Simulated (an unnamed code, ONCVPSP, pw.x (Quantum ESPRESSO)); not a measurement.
## pw.x on fcc H: one setting changed

Potential: optimised norm-conserving Vanderbilt (ONCV), ONCVPSP 4.0.1.1 (patched build), PBEsol; core none, reference 1s1; waves: 1s: rc 1.00 bohr, ncon 3, nbas 6, qcut 6.1 1/bohr, 2 projectors, debl 1 Ha; p scattering state at 0.33 Ha: rc 0.95 bohr, ncon 3, nbas 6, qcut 9.9 1/bohr, 2 projectors, debl 1.3 Ha; local part: polynomial inside 0.70 bohr (lpopt 5, dvloc0 6 Ha); core correction: none.

The reference run (k-mesh 18³, cutoffs 95/380 Ry, Fermi–Dirac 0.01 Ry, mixing_beta 0.4, conv_thr 1e-9, no spin) gives -0.77 GPa at 2.917 Å³/atom, where all-electron LAPW gives -0.10 GPa. This run, with its own iteration cap, changes tot_charge to -2, a wrong or extreme entry chosen on purpose.

```
&control
  calculation='scf', prefix='x', pseudo_dir='./', outdir='./tmp', tstress=.true., disk_io='none'
/
&system
  ibrav=0, nat=1, ntyp=1, ecutwfc=95, ecutrho=380, nbnd=7,
  occupations='smearing', smearing='fd', degauss=0.01, tot_charge=-2
/
&electrons
  conv_thr=1e-09, mixing_beta=0.4, electron_maxstep=70
/
ATOMIC_SPECIES
H 1.0 H.UPF
CELL_PARAMETERS angstrom
  0.00000000 1.13405855 1.13405855
  1.13405855 0.00000000 1.13405855
  1.13405855 1.13405855 0.00000000
ATOMIC_POSITIONS crystal
H 0.0000 0.0000 0.0000
K_POINTS automatic
18 18 18 0 0 0
```

```bash
pw.x < H.scf.in > H.scf.out
```

How does the run end?

It converges in 5 iterations; the free energy moves by +24.66 eV/atom and the pressure by +1581.79 GPa. The cell is charged against a uniform background, so energy and pressure depend on the zero of the potential and are not those of the crystal.

```
Message from routine setup:
     using ibrav=0 with symmetry is DISCOURAGED, use correct ibrav instead
     lattice parameter (alat)  =       3.0307  a.u.
     unit-cell volume          =      19.6849 (a.u.)^3
     number of electrons       =         3.00
     number of Kohn-Sham states=            7
     kinetic-energy cutoff     =      95.0000  Ry
     charge density cutoff     =     380.0000  Ry
     scf convergence threshold =      1.0E-09
     Exchange-correlation= PBESOL
     number of k points=   195  Fermi-Dirac smearing, width (Ry)=  0.0100
     iteration #  1     ecut=    95.00 Ry     beta= 0.40
     total energy              =       0.73986657 Ry
     estimated scf accuracy    <       0.00609843 Ry
     iteration #  2     ecut=    95.00 Ry     beta= 0.40
     total energy              =       0.74061697 Ry
     estimated scf accuracy    <       0.00174443 Ry
     iteration #  3     ecut=    95.00 Ry     beta= 0.40
     total energy              =       0.74051149 Ry
     estimated scf accuracy    <       0.00000115 Ry
     iteration #  4     ecut=    95.00 Ry     beta= 0.40
     total energy              =       0.74051143 Ry
     estimated scf accuracy    <          8.2E-09 Ry
     iteration #  5     ecut=    95.00 Ry     beta= 0.40
     the Fermi energy is    20.2629 ev
!    total energy              =       0.74051143 Ry
     estimated scf accuracy    <          9.1E-10 Ry
     smearing contrib. (-TS)   =      -0.00064893 Ry
     The total energy is F=E-TS. E is the sum of the following terms:
     one-electron contribution =       4.47548552 Ry
     hartree contribution      =       0.09956449 Ry
     xc contribution           =      -2.76418980 Ry
     ewald contribution        =      -1.06969985 Ry
     convergence has been achieved in   5 iterations
          total   stress  (Ry/bohr**3)                   (kbar)     P=    15810.22
     Message from routine punch:
     Nothing written, as per user request (disk_io='none')
```

The run took about 2.8 s on one core of a shared host (Intel(R) Xeon(R) Platinum 8375C CPU @ 2.90GHz, 64 threads, 496 GiB, load 25).

The version of Quantum ESPRESSO was 7.5.
